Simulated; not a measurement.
All numbers below come from an electronic-structure code, DFT PBE, scalar-relativistic, plane waves, PAW. Settings: cutoff 420 eV, Γ-centred meshes spaced at most about 0.3 Å⁻¹, and about 0.25 Å⁻¹ or finer for metals (2π included), Gaussian smearing. No spin polarisation in the final relaxations.

Each of these unrelaxed guesses is relaxed in cell and atoms within its symmetry. A guess keeps its type if space group and coordination stay and the shape of the cell changes little (axis ratios within about 15 %, angles within 6°); the volume may change.

1. Nb2MoS6 (collinear spin from parallel moments)

```
Nb Mo S
1.0
     4.18720   -2.41689    0.00000
     4.18720    2.41689    0.00000
    -1.39573    0.00000    9.48613
Nb Mo S
2 1 6
Direct
  0.58911 0.07755 0.00000
  0.92245 0.41089 0.00000
  0.25578 0.74422 0.00000
  0.89969 0.72152 0.86365
  0.23303 0.05486 0.86365
  0.56636 0.38819 0.86365
  0.94514 0.76697 0.13635
  0.27848 0.10031 0.13635
  0.61181 0.43364 0.13635
```

2. Si2F3

```
Si F
1.0
     2.69481   -1.55676    0.00000
     2.69481    1.55676    0.00000
    -0.02224    0.00000    7.72186
Si F
2 3
Direct
  0.66685 0.66685 0.31037
  0.33315 0.33315 0.68963
  0.00000 0.00000 0.50000
  0.66820 0.66820 0.82365
  0.33180 0.33180 0.17635
```

3. Te5Pd

```
Te Pd
1.0
     5.83489    0.00000    0.00000
     0.00000    5.83489    0.00000
     0.00000    0.00000    5.83489
Te Pd
5 1
Direct
  0.76082 0.76082 0.76082
  0.23918 0.23918 0.76082
  0.23918 0.76082 0.23918
  0.76082 0.23918 0.23918
  0.50000 0.50000 0.50000
  0.00000 0.00000 0.00000
```

4. Sn4Se3S

```
Sn Se S
1.0
     4.65056    0.00000    0.00000
     0.00000    4.05964    0.00000
     0.00000    0.00000   11.68794
Sn Se S
4 3 1
Cartesian
  4.0438 2.0298 7.2656
  0.6067 0.0000 4.4223
  1.7186 0.0000 10.2663
  2.9320 2.0298 1.4216
  2.3746 2.0298 4.0615
  2.2760 0.0000 7.6264
  4.6013 2.0298 9.9055
  0.0493 0.0000 1.7824
```

**Question.** Which keep their type?

**Answer.** Guesses 3 and 4 keep their type.

```json
{"guess": "1", "kept": "no", "start group": "C2", "end group": "C2", "V start (Å³/atom)": "21.3", "V end": "21.7", "b/a and c/a, end over start": "1.00, 0.63", "nearest neighbours start": "Mo 6, Nb 6, S 3", "nearest neighbours end": "Mo 6, Nb 6, S 3"}
{"guess": "2", "kept": "no", "start group": "C2/m", "end group": "C2/m", "V start (Å³/atom)": "13.0", "V end": "13.3", "b/a and c/a, end over start": "0.91, 1.40", "nearest neighbours start": "F 3/6, Si 6", "nearest neighbours end": "F 2/6, Si 2"}
{"guess": "3", "kept": "yes", "start group": "P-43m", "end group": "P-43m", "V start (Å³/atom)": "33.1", "V end": "40.8", "b/a and c/a, end over start": "1.00, 1.00", "nearest neighbours start": "Pd 4, Te 2/4", "nearest neighbours end": "Pd 4, Te 2/4"}
{"guess": "4", "kept": "yes", "start group": "Pm", "end group": "Pm", "V start (Å³/atom)": "27.6", "V end": "27.7", "b/a and c/a, end over start": "1.04, 1.02", "nearest neighbours start": "S 3, Se 3, Sn 3", "nearest neighbours end": "S 3, Se 3, Sn 3"}
```

Neighbours count within 15 % of an atom's shortest distance; end groups are read at 0.02 Å (0.05 Å in metals).

No dispersion correction is applied, so the spacing and binding between layers, chains or molecules are poorly described (Nb2MoS6 C2, Si2F3 C2/m, Sn4Se3S Pm). Spin–orbit coupling, which can matter for Te, is left out. In Si2F3 C2/m an odd number of electrons in the primitive cell allows no gap without spin; a larger cell or a magnetic state could open one. Cells relaxed within their symmetry can be saddle points.

In counts of neighbours, a slash parts the counts of unlike sites.

Timing: 4 of the runs behind this (PBE cell relaxation; inputs of 5 to 9 atoms) needed 2.2 to 8.6 min of wall time each, on 1 to 4 threads of Intel Xeon at 2.5 GHz (Skylake/Cascade Lake). Launch command of the longest: `dft run input.yaml --threads 1 --pin off --max-ram 2560MiB --backend cpu --events-out ev --progress --plain --runs-dir out`. The hosts were shared, so the times are rough. The program was a development build.
